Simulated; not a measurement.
Level of theory: DFT PBE, scalar-relativistic, plane waves, PAW, and for the lanthanide a 4f-in-core norm-conserving potential. Settings: cutoff 690 eV, Γ-centred meshes spaced at most about 0.3 Å⁻¹, and about 0.25 Å⁻¹ or finer for metals (2π included), Gaussian smearing. No spin polarisation.

Temperature and zero-point effects are left out.

Question: Which of these relaxed structures of Ho₃N is the lowest in energy?
A.

```
Ho N
1.0
     6.16772    0.00000    0.00000
    -3.08386    5.34140    0.00000
     0.00000    0.00000    5.86055
Ho N
6 2
Direct
  0.00000 0.69462 0.75000
  0.00000 0.30538 0.25000
  0.69462 0.69462 0.25000
  0.69462 0.00000 0.75000
  0.30538 0.30538 0.75000
  0.30538 0.00000 0.25000
  0.00000 0.00000 0.50000
  0.00000 0.00000 0.00000
```

B.

```
Ho N
1.0
    -1.77164    1.77164    7.07716
     1.77164   -1.77164    7.07716
     1.77164    1.77164   -7.07716
Ho N
3 1
Cartesian
  0.0000 0.0000 9.3921
  0.0000 0.0000 4.7622
  0.0000 0.0000 0.0000
  0.0000 0.0000 7.0772
```

Answer: B. The other, A, lies 29 meV/atom higher. Forms: B I4/mmm; A P6_3/mcm. Counting Ho atoms around N (those within 1.25 times the shortest such distance or 1.15 times the sum of covalent radii): B has N 6; A has N 6. Both come from invented guesses.

For metals, differences of a few meV/atom aren't resolved. Cells relaxed within their symmetry can be saddle points. Some structure types and database cells were kept out of the candidates from the start, so a known form may be missing.

The lanthanide is trivalent by construction, without f bands, f moments or other valences.
